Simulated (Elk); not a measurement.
A metal with nuclear charge 12.70 (Mg–Al)

In a virtual crystal each site holds one averaged atom with a fractional nuclear charge, a model of a random alloy or of doping without local disorder.

Elk 11.2.3 (with local patches), all-electron APW+lo, PBE, scalar-relativistic bands, R·Kmax = 7.5, lmax = 8, energies extrapolated to zero smearing, Fermi–Dirac smearing of 0.082 eV, spheres of 2.60 bohr, meshes bcc 16×16×16, fcc 16×16×16, hcp 15×15×8; all structures at 19.34 Å³/atom, hcp at c/a = 1.62. For eight real non-magnetic metals such differences agreed with a second LAPW code within 2 meV/atom on the same meshes, but the meshes themselves leave up to 10 meV/atom. N(EF) comes from the interpolated density of states. The volume was set, not relaxed.

```csv
structure,"E − E(bcc, no spin) (meV/atom)","N(EF), interpolated DOS (states/eV/atom)"
bcc,0.0,0.43
fcc,?,0.48
hcp,?,0.44
```

Q: Fill in "E − E(bcc, no spin) (meV/atom)" for the row "hcp".

A: -46.4.

Q: Fill in "E − E(bcc, no spin) (meV/atom)" for the row "fcc".

A: -70.0.

Timing: 3 timed runs behind this took 9 to 21 s of wall time each, on one thread of Arm Neoverse V1. Launch command: `OMP_NUM_THREADS=1 elk`. The hosts were shared with other jobs, which can slow a run.
